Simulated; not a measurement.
SCF settings and convergence: BeBr2

System: BeBr2, a generated cell with substituted elements and displaced atoms (not relaxed); the cell holds 9 atoms.

```xyz
9
Lattice="6.4615 -0.0085 0.0540 -3.2381 5.7304 -0.0333 0.0597 -0.0081 7.0506" Properties=species:S:1:pos:R:3 pbc="T T T"
Be   -0.2461    5.5804    2.2912
Be   -1.4728    2.7412    4.7435
Be    1.7334    2.9480    0.1146
Br    1.7087    1.5672    1.4601
Br    4.3089    0.9478    3.9608
Br    3.4954    3.4058    6.3077
Br    0.4246    2.4841    5.6393
Br   -1.4538    4.1915    3.1973
Br    1.0747    4.8705    0.8767
```

Site labels below count the atoms in this order, from 1.

Computed with DFT, PBE, PAW, plane waves, scalar-relativistic.

```json
{
  "Plane-wave cutoff": "420 eV",
  "k-point mesh": "4×4×3 (Γ-centred)",
  "Occupations": "Fermi–Dirac smearing, 0.02 eV",
  "Valence electrons": "48",
  "Spin": "off"
}
```

The starting density is a sum of atomic densities corrected by a trained network, so it is already close to self-consistency.

Gaps of semilocal functionals run low against measured ones.

Command:
```sh
dft run input.yaml --threads 2 --pin off --max-ram 5120MiB --backend cpu --events-out ev --progress --plain --runs-dir out
```

Machine: 2 threads of Intel(R) Xeon(R) 6975P-C (Granite Rapids), on a shared host.

Each row changes the named settings. The search for lower states is off throughout, and rows that name a mixer don't switch to direct minimisation unless they say so. “A, then B” is a new run with the settings A changed by B. Counts include iterations that the program adds to test a close or to solve more bands, and some failed runs stop two short of their limit.

```tsv
settings	iteration limit	outcome	wall time (s)	result against the default run
default SCF settings	default	converged in 6 iterations	7.6	reference
linear mixing, β 0.3, no preconditioner	50	converged in 15 iterations	6.5	the same free energy
Broyden, β 0.5, history 8, no preconditioner	50	converged in 7 iterations	5.2	the same free energy
Fermi–Dirac width 0.0005 eV, no switch to direct minimisation	50	converged in 6 iterations	5.8	free energy unchanged, zero-width estimate unchanged
Fermi–Dirac width 0.001 eV, no switch to direct minimisation	50	converged in 6 iterations	5.2	free energy unchanged, zero-width estimate unchanged
misspelt key scf.maxiter	default	input refused	0.02	YAML parse error: error: line 26 column 3: unknown field `maxiter`, expected one of max_iter, algorithm, n_extra_bands, self_checks, convergence, lower_state_search, omitted_lower_state_checks, lower_solution_reach, mixing, [...]
cutoff 250 eV	50	converged in 6 iterations	2.7	free energy shifted by +124 meV/atom, so these numbers say nothing of the material, forces change by up to 0.015 eV/Å
Broyden, β 0.5, history 16, no preconditioner	50	converged in 7 iterations	4.5	the same free energy
Broyden, β 0.9, history 8, no preconditioner	50	converged in 7 iterations	4.8	the same free energy
```

With the default settings (MSR1 mixing, preconditioner Resta) the run converges, with a gap of 4.89 eV on the k-mesh. At the default threshold and band count the same state takes 6 iterations at best (“default SCF settings”) and 15 at worst (“linear mixing, β 0.3, no preconditioner”). 1 of 9 runs gave no result.
